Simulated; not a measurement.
input.yaml

```yaml
crystal:
  lattice:
    - [2.6427200497, 0.0, 0.0]
    - [0.0, 2.6427200497, 0.0]
    - [0.0, 0.0, 2.6427200497]
  atoms:
    - { symbol: Mo, position: [0.0, 0.0, 0.0] }
hamiltonian:
  xc: blyp
  pseudopotentials:
    kind: paw
    paw:
      Mo: "pseudopotentials/Mo.paw"
basis:
  ecutwfc: 420
  fft_grid_basis: typed
kpoints:
  mp_grid: { grid: [19, 19, 19], shift: [0, 0, 0] }
magnetization:
  spin_polarized: false
scf:
  occupations: { method: fermi_dirac, width: 0.1 }
```

and its output:

```
Engine: dft, aarch64-unknown-linux-gnu
Pseudopotentials: kind: paw
Pseudopotential: Mo, paw, valence charge 14, recommended cutoff 420 eV (normal) 
Functional definition: BLYP
  parameter beta = 0.0042
  parameter a = 0.04918
  parameter b = 0.132
  parameter c = 0.2533
  parameter d = 0.349
  exchange = b88_x(beta = beta)
  correlation = lyp_c(a = a, b = b, c = c, d = d)
Crystal: 1 atoms, lattice volume = 18.457 Å³
Basis set: ecut = 420 eV, 365 PW (Γ), exchange–correlation on 36×36×36 points (8 copies of the dense FFT grid, shifted against one another)
Bands: 11, of which v1, the nominal top of the filled ones, is band 7 counted from 1 (6 counted from 0)
Symmetry: 48 space group operations
Space group: Pm-3m (ITA 221), of the structure as read, at distance tolerance 2.6e-5 Å
k-points: 220 of 6859
Non-local potential: Mo, projectors of the file, l = 0: 3, l = 1: 2, l = 2: 2, l = 3: 1
PAW form: soft (Blöchl's): semilocal exchange-correlation on the pseudo side does not see the compensation charge
PAW frozen core: Mo, regenerated for the run's functional, and the local potential with it (the file was generated under x = pbe(κ = 0.804, μ = 0.2195149727645171), c = pbe(β = 0.06672455060314922))
PAW one-centre angular grid: Mo, 590 points (default); XC on 64 Gauss nodes
Initial density: superposition of atomic densities (neutral atoms: chi_scale 0, normalization atom), corrected by the library's trained network
Initial wavefunctions: pseudopotential atomic-orbital guess
Functional: x = b88, c = lyp
SCF iter   1: F=—  HF=-4968.162447 eV  |F-HF|=—  |Δ(HF+E_count)|=         —  Δρ=1.06e-2  dr2=2.64e-2  ethr=1.77e-3  ⟨swp⟩=5.0  Hψ=14431  notcnv=0
SCF iter   2: F=—  HF=-4968.156669 eV  |F-HF|=—  |Δ(HF+E_count)|=   5.78e-3  Δρ=5.77e-3  dr2=8.10e-3  ethr=1.89e-4  ⟨swp⟩=1.0  Hψ=4180  notcnv=0
SCF iter   3: F=—  HF=-4968.154863 eV  |F-HF|=—  |Δ(HF+E_count)|=   1.81e-3  Δρ=5.71e-4  dr2=5.87e-5  ethr=5.78e-5  ⟨swp⟩=2.0  Hψ=3010  notcnv=0
SCF iter   4: F=—  HF=-4968.154905 eV  |F-HF|=—  |Δ(HF+E_count)|=   4.15e-5  Δρ=7.49e-5  dr2=4.20e-7  ethr=4.19e-7  ⟨swp⟩=2.5  Hψ=3686  notcnv=0
iter 5 did not close the SCF: its close was put off for the readings that it lacked (scf_convergence_deferred on its scf_iter line)
SCF iter   5: F=-4968.154905 eV  HF=-4968.154905 eV  |F-HF|=1.08e-8  |Δ(HF+E_count)|=   4.91e-7  Δρ=1.25e-5  dr2=1.57e-8  ethr=3.00e-9  ⟨swp⟩=2.1  Hψ=3765  notcnv=0
SCF iter   6: F=-4968.154905 eV  HF=-4968.154905 eV  |F-HF|=2.18e-11  |Δ(HF+E_count)|=   5.27e-9  Δρ=1.03e-6  dr2=1.68e-10  ethr=1.12e-10  ⟨swp⟩=1.0  Hψ=7281  notcnv=0
SCF 1 converged in 6 iterations: F = -4968.154905 eV  dr2 = 1.68e-10
SCF converged after 6 iterations
Free energy (F): -4968.154905 eV
Harris-Foulkes:  -4968.154905 eV  (|F-HF|=2.18e-11)
Internal energy: -4968.111750 eV  (E = F + TS)
E sigma→0 (E₀):  -4968.133327 eV
Entropy (-TS):   -0.043156 eV (-43.156 meV/atom)
Fermi energy:    17.708800 eV
--- Per-component energies (eV) ---
  E_band       = -97.439665
  E_kinetic    = 440.887326
  E_local      = -967.024590  (includes V_loc(G=0)·N_el)
  E_nonlocal   = 145.117319
  E_hartree    = 325.661783
  E_xc         = -179.351567
  E_vxc        = -223.312193  (∫ρ·V_xc dr)
  E_paw        = -3218.424377  (= ΣΔE_a)
  E_vpaw       = -144.430678  (= ΣTr[D̂ρ^β])
  E_aug_tail   = 0.000032  (compensation charges beyond the density's cutoff)
  E_ewald      = -1515.066126
  E_core_change = 0.088450  (= ΣΔE_core)
  E_smearing   = -0.043156  (= −TS)
  E_closure    = 0.000000  (closes the sum)
  Σ components = -4968.154905   (vs F -4968.154905, Δ=0.00e0)
```

Launched by

```sh
dft run input.yaml --threads 2 --pin off --max-ram 5120MiB --backend cpu --events-out ev --progress --plain --runs-dir out
```

On 2 threads of Arm Neoverse V1 (shared host) this took about 1.3 s of wall time and 2.4 s of CPU time.
